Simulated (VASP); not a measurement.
## GaAs (wurtzite), PBE single-point calculation: the unnamed code's output and VASP's

```cif
data_structure
_symmetry_space_group_name_H-M 'P 1'
_symmetry_Int_Tables_number 1
_cell_length_a 3.9944
_cell_length_b 3.9944
_cell_length_c 6.5846
_cell_angle_alpha 90.000
_cell_angle_beta 90.000
_cell_angle_gamma 120.000
_cell_volume 90.98
loop_
_atom_site_label
_atom_site_type_symbol
_atom_site_fract_x
_atom_site_fract_y
_atom_site_fract_z
_atom_site_occupancy
Ga1 Ga 0.33333 0.66667 0.00059 1
Ga2 Ga 0.66667 0.33333 0.50059 1
As1 As 0.33333 0.66667 0.37441 1
As2 As 0.66667 0.33333 0.87441 1
```

The unnamed code printed

```
SCF 1 converged in 6 iterations: F = -17279.642533 eV  dr2 = 8.64e-8
  greatest PAW one-centre occupation: 0.999 electrons in one spin orbital (limit 2), on the As atom at site 2 (counted from 0), in its partial waves of l = 2
NSCF: frozen V_eff on 6 k-points
SCF converged after 6 iterations
Free energy (F): -17279.642533 eV
Harris-Foulkes:  -17279.642533 eV  (|F-HF|=7.93e-8)
Internal energy: -17279.642533 eV  (E = F + TS)
E sigma→0 (E₀):  -17279.642533 eV
Entropy (-TS):   -0.000000 eV (-0.000 meV/atom)
Fermi energy:    8.427564 eV
--- Per-component energies (eV) ---
  E_band       = -628.475757
  E_kinetic    = 438.609711
  E_local      = -7865.402843  (includes V_loc(G=0)·N_el)
  E_nonlocal   = -491.458565
  E_hartree    = 3961.980464
  E_xc         = -296.772363
  E_vxc        = -274.773356  (∫ρ·V_xc dr)
  E_paw        = -7648.729986  (= ΣΔE_a)
  E_vpaw       = -359.423021  (= ΣTr[D̂ρ^β])
  E_aug_tail   = -0.000241  (compensation charges beyond the density's cutoff)
  E_ewald      = -5377.868711
  E_smearing   = -0.000000  (= −TS)
  E_closure    = -0.000000  (closes the sum)
  Σ components = -17279.642533   (vs F -17279.642533, Δ=0.00e0)
--- Forces (eV/Å), atoms counted from 1 ---
  atom   1  Ga     0.00000000    -0.00000000    -0.00206999
  atom   2  Ga    -0.00000000     0.00000000    -0.00206999
  atom   3  As     0.00000000    -0.00000000     0.00205921
  atom   4  As    -0.00000000     0.00000000     0.00205921
  max |Σ_I F_I| component: 2.16e-5 eV/Å
--- Stress (GPa, compression-positive) ---
        2.724970       0.000000      -0.000000
        0.000000       2.724970       0.000000
       -0.000000       0.000000       2.771282
  P = ⅓ Tr σ = 2.7404 GPa (27.404 kbar)
--- Band table (eV; the first three rows and the last of 57) ---
  k-point 0: bands = ["-27.0376", "-27.0374", "-27.0349", "-27.0349", "-27.0344", "-27.0344", "-27.0261", "-27.0261", "-27.0255", "-27.0255", "-6.7640", "-6.6855", "-6.6824", "-6.6824", "-6.6697", "-6.6697", "-6.6145", "-6.6145", "-6.6024", "-6.6024", "-4.5981", "-2.8684", "1.4799", "6.9398", "6.9398", "7.9986", "8.1870", "8.1870", "8.6538", "8.8953", "11.6746", "11.6746", "12.0493"]
  k-point 1: bands = ["-27.0376", "-27.0375", "-27.0348", "-27.0348", "-27.0345", "-27.0345", "-27.0260", "-27.0260", "-27.0256", "-27.0256", "-6.7534", "-6.6982", "-6.6809", "-6.6809", "-6.6719", "-6.6719", "-6.6124", "-6.6124", "-6.6039", "-6.6039", "-4.4193", "-3.2486", "2.2146", "6.0527", "7.0852", "7.0852", "7.9514", "7.9514", "9.0903", "9.9373", "11.9089", "11.9089", "12.1728"]
  k-point 2: bands = ["-27.0375", "-27.0375", "-27.0346", "-27.0346", "-27.0346", "-27.0346", "-27.0258", "-27.0258", "-27.0258", "-27.0258", "-6.7268", "-6.7268", "-6.6768", "-6.6768", "-6.6768", "-6.6768", "-6.6078", "-6.6078", "-6.6078", "-6.6078", "-3.9188", "-3.9188", "3.9218", "3.9218", "7.4765", "7.4765", "7.4765", "7.4765", "9.6230", "9.6230", "12.4899", "12.4899", "12.4899"]
  k-point 56: bands = ["-27.0368", "-27.0368", "-27.0344", "-27.0344", "-27.0343", "-27.0343", "-27.0255", "-27.0255", "-27.0255", "-27.0255", "-6.7778", "-6.7778", "-6.6550", "-6.6550", "-6.6532", "-6.6532", "-6.6116", "-6.6116", "-6.6108", "-6.6108", "-2.2734", "-2.2734", "1.4642", "1.4642", "4.3472", "4.3472", "6.4387", "6.4387", "10.2362", "10.2362", "12.9256", "12.9256", "14.3889"]
```

Datasets and cutoffs are each program's own. VASP's cell holds 36 valence electrons and the unnamed code's 56. The unnamed code's stress includes a Pulay correction; VASP's doesn't.

**Question.** What does VASP give for the same cell and level of theory?

**Answer.** gap between bands v and c 0.47 eV; least direct gap 0.47 eV; pressure 2.9 GPa.

From OUTCAR

```
k-points           NKPTS =     57   k-points in BZ     NKDIM =     57   number of bands    NBANDS=     26

   NELECT =      36.0000    total number of electrons

   dimension x,y,z NGX =    30 NGY =   30 NGZ =   50
   dimension x,y,z NGXF=    60 NGYF=   60 NGZF=  100

  energy-cutoff  :      520.00
  volume of cell :       90.98
      direct lattice vectors                 reciprocal lattice vectors
     3.994392427  0.000000000  0.000000000     0.250350965  0.144540197  0.000000000
    -1.997196214  3.459245315  0.000000000    -0.000000000  0.289080394  0.000000000
     0.000000000  0.000000000  6.584566368     0.000000000  0.000000000  0.151870289

 k-points in reciprocal lattice and weights: KPOINTS created by Atomic Simulation Env
   0.00000000  0.00000000  0.00000000       0.002
   0.08333333  0.00000000  0.00000000       0.010
   0.16666667  0.00000000  0.00000000       0.010
   0.25000000  0.00000000  0.00000000       0.010
   0.33333333  0.00000000  0.00000000       0.010
   0.41666667  0.00000000  0.00000000       0.010
   0.50000000  0.00000000  0.00000000       0.005
   0.08333333  0.08333333  0.00000000       0.010
   ...

 E-fermi :   4.2079

 k-point     1 :       0.0000    0.0000    0.0000
  band No.  band energies     occupation
      1     -11.0103      2.00000
      2     -10.9335      2.00000
      3     -10.9303      2.00000
      4     -10.9303      2.00000
      5     -10.9180      2.00000
      6     -10.9180      2.00000
      7     -10.8623      2.00000
      8     -10.8623      2.00000
      9     -10.8500      2.00000
     10     -10.8500      2.00000
     11      -8.8183      2.00000
     12      -7.0871      2.00000
     13      -2.7492      2.00000
     14       2.7156      2.00000
     15       2.7156      2.00000
     16       3.7764      2.00000
     17       3.9655      1.99999
     18       3.9655      1.99999
     19       4.4359      0.00002
     20       4.6693      0.00000
     21       7.4412      0.00000
     22       7.4412      0.00000
     23       7.8165      0.00000
     24       9.3458      0.00000
     25       9.3458      0.00000
     26      11.2312      0.00000

 k-point     2 :       0.0833    0.0000    0.0000
  band No.  band energies     occupation
      1     -11.0124      2.00000
      2     -10.9368      2.00000
      3     -10.9316      2.00000
      4     -10.9287      2.00000
      5     -10.9160      2.00000
      6     -10.9160      2.00000
      7     -10.8631      2.00000
      8     -10.8623      2.00000
      9     -10.8511      2.00000
     10     -10.8496      2.00000
     11      -8.7457      2.00000
     12      -7.0310      2.00000
     13      -2.7136      2.00000
     14       2.0241      2.00000
     15       2.5672      2.00000
     16       2.9241      2.00000
     17       3.6899      2.00000
     18       3.8665      2.00000
     19       5.2313      0.00000
     20       5.3367      0.00000
     21       7.3265      0.00000
     22       7.6133      0.00000
     23       8.0020      0.00000
     24       9.2897      0.00000
     25       9.6275      0.00000
     26      11.2581      0.00000

 k-point     3 :       0.1667    0.0000    0.0000
  band No.  band energies     occupation
      1     -11.0183      2.00000
      2     -10.9530      2.00000
      3     -10.9276      2.00000
      4     -10.9246      2.00000
      5     -10.9106      2.00000
      6     -10.9105      2.00000
      7     -10.8651      2.00000
      8     -10.8618      2.00000
      9     -10.8540      2.00000
     10     -10.8485      2.00000
     11      -8.5332      2.00000
     12      -6.8715      2.00000
     13      -2.6315      2.00000
     14       0.9400      2.00000
     15       1.6576      2.00000
     16       2.2227      2.00000
     17       3.3919      2.00000
     18       3.6056      2.00000
     19       5.7453      0.00000
     20       6.0386      0.00000
     21       7.6022      0.00000
     22       8.0193      0.00000
     23       8.1977      0.00000
     24       9.6352      0.00000
     25      10.3749      0.00000
     26      10.4227      0.00000

 ...

  Total        1.6556544      1.6556544      1.6867605     -0.0000000      0.0000000      0.0000000
  in kB       29.1555342     29.1555342     29.7033020     -0.0000000      0.0000000      0.0000000
  external PRESSURE =      29.3381235 kB  Pullay stress =       0.0000000 kB

 POSITION                                       TOTAL-FORCE (eV/Angst)
 -----------------------------------------------------------------------------------
     -0.00000      2.30616      0.00388        -0.000000     -0.000000     -0.001276
      1.99720      1.15308      3.29616        -0.000000     -0.000000     -0.001276
     -0.00000      2.30616      2.46534         0.000000      0.000000      0.001276
      1.99720      1.15308      5.75762         0.000000     -0.000000      0.001276
 -----------------------------------------------------------------------------------
    total drift:                               -0.000000     -0.000000      0.000962

  FREE ENERGIE OF THE ION-ELECTRON SYSTEM (eV)
  ---------------------------------------------------
  free  energy   TOTEN  =       -16.4693883558 eV

  energy  without entropy=      -16.4693883360  energy(sigma->0) =      -16.46938835
```

The PBE single point behind this (4 atoms in its input) took 2.7 min of wall time on one MPI rank of Intel Xeon Platinum 8488C. Launch command: `mpirun -np 1 vasp_std`. The host was shared with other jobs.
